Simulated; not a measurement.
**Cr, diamond: geometry optimisation**

All numbers below come from an electronic-structure code, DFT, revPBE, plane waves (420 eV) with PAW, scalar-relativistic. (PAW data from PBE, frozen cores regenerated.)

k-point mesh 11×11×11, Fermi-Dirac smearing 0.05 eV, starting moments 1.50, -1.50 μB. Cell and atoms relax.

Starting structure:

```yaml
crystal:
  lattice:
    - [0.0, 2.5297724266, 2.5297724266]
    - [2.5297724266, 0.0, 2.5297724266]
    - [2.5297724266, 2.5297724266, 0.0]
  atoms:
    - { symbol: Cr, position: [0.125, 0.125, 0.125], spin: 1.5 }
    - { symbol: Cr, position: [0.875, 0.875, 0.875], spin: -1.5 }
hamiltonian:
  xc: revpbe
  pseudopotentials:
    kind: paw
    paw:
      Cr: "pseudopotentials/Cr.paw"
basis:
  ecutwfc: 420
  fft_grid_basis: typed
kpoints:
  mp_grid: { grid: [11, 11, 11], shift: [0, 0, 0] }
magnetization:
  spin_polarized: true
scf:
  occupations: { method: fermi_dirac, width: 0.05 }
relax:
  max_steps: 60
  f_tol: 0.01
  cell: {}
```

Task: The pressure at the start is 14.6 GPa. By how much does the volume change?

Result: From 16.19 to 21.39 Å³ per atom, 32.1 %. The final cell has a = 5.552 Å.

Task: How much energy does the relaxation gain?

Result: 178.2 meV per atom.

Task: Which magnetic state does it end in?

Result: antiferromagnetic, largest moment 2.90 μB in the atomic sphere; moments 2.90, -2.90 μB.

Time and hardware: the revPBE relaxation behind this (2 atoms in its input) took 23 s of wall time on 2 threads of Intel Xeon 6975P-C (Granite Rapids). The host was shared with other jobs. The program was a development build.
